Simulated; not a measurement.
## Two states of Cr2FeO4

```
Fe Cr O
1.0
     5.83101    0.00000    0.00000
    -0.02554    5.85152    0.00000
     0.00000    0.00000   13.85775
Fe Cr O
2 4 8
Direct
  0.67164 0.93452 0.27425
  0.64991 0.44639 0.12402
  0.17918 0.17158 0.17760
  0.16215 0.70989 0.20714
  0.96067 0.93577 0.03703
  0.47390 0.93686 0.04346
  0.19584 0.69398 0.05140
  0.67803 0.67895 0.04176
  0.41867 0.85854 0.18584
  0.39796 0.43307 0.19772
  0.16670 0.15188 0.05520
  0.69778 0.17779 0.02730
  0.00792 0.93611 0.17810
  0.93717 0.42922 0.21166
```

Method: PBE; PAW, plane waves to 420 eV, 3×3×1 (shifted by 0, 0.5, 0 steps) mesh, cold occupations (width 0.0168 eV), atoms fixed.

State A: Fe1 up, Fe2 up, Cr3 down, Cr4 down, Cr5 down, Cr6 down (collinear spin). State B: Fe1 up, Fe2 up, Cr3 down, Cr4 up, Cr5 up, Cr6 up (collinear spin).

**Question.** Which state is lower, and how do they differ?

**Answer.** State A is lower by 41.5 meV an atom at zero smearing.

```
state  free energy (meV/atom)  largest moment in a small sphere (μB)  net moment (μB/cell)  gap on mesh (eV)  pressure (GPa)  largest force (eV/Å)
    A                     0.0                                   3.23                  3.33             metal             0.6                  8.75
    B                    41.5                                   3.30                 14.50             metal             1.1                  8.73
```

Origin: a slab in vacuum, so it need not be a known compound. Caveats: the exchange-correlation potential is rough where the density is thin; semilocal functionals often miss the gap of such magnets; the k mesh is coarse if the cell is a metal; atoms or cell far from equilibrium; stress is the mean over slab and vacuum.

Of two timed runs behind this (inputs of 14 atoms), the shorter took 2.4 min of wall time and the longer 3.1 min, on 2 threads (processor not recorded). The program was a development build.
